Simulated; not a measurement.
## Structures of ZrB3: which is lowest?

Plane-wave DFT with scalar-relativistic PAW potentials, cutoff 420 eV, Γ-centred meshes chosen by cell and gap, Gaussian smearing with energies taken to zero width. Every cell was relaxed (cell and atoms) in a run of its own, within the symmetry of its start. Functional: PBE.

Relaxed structures (starts from databases or built by putting these elements on another compound's sites):
A. P6_322, 8 atoms in the computed cell, a = 5.252 Å, c = 3.773 Å; sites (symmetry × multiplicity) Zr 3.2 × 2, B .2. × 6; start: built
B. P6/mmm, 4 atoms in the computed cell, a = 3.579 Å, c = 3.582 Å; sites (symmetry × multiplicity) Zr 6/mmm × 1, B mmm × 3; start: built

Rank them by energy. Could pressure change the order?

```csv
structure,group,E − E(lowest) (meV/atom),V (Å³/atom),gap on mesh (eV)
B,P6/mmm,0.0,9.93,0.00
A,P6_322,558,11.27,0.00
```

B is lowest, 558 meV/atom under A. The lowest is also the densest of these, so pressure wouldn't bring one of the others in at first order. Other structures may lie lower than all of these, and vibrations aren't counted.

Of two timed runs behind this (PBE cell relaxation; inputs of 4 to 8 atoms), the shorter took 70 s of wall time and the longer 2.4 min, on one thread (processor not recorded). Launch command: `dft run input.yaml --threads 1 --pin off --max-ram 2560MiB --backend cpu --events-out ev --progress --plain --runs-dir out`. The program was a development build.
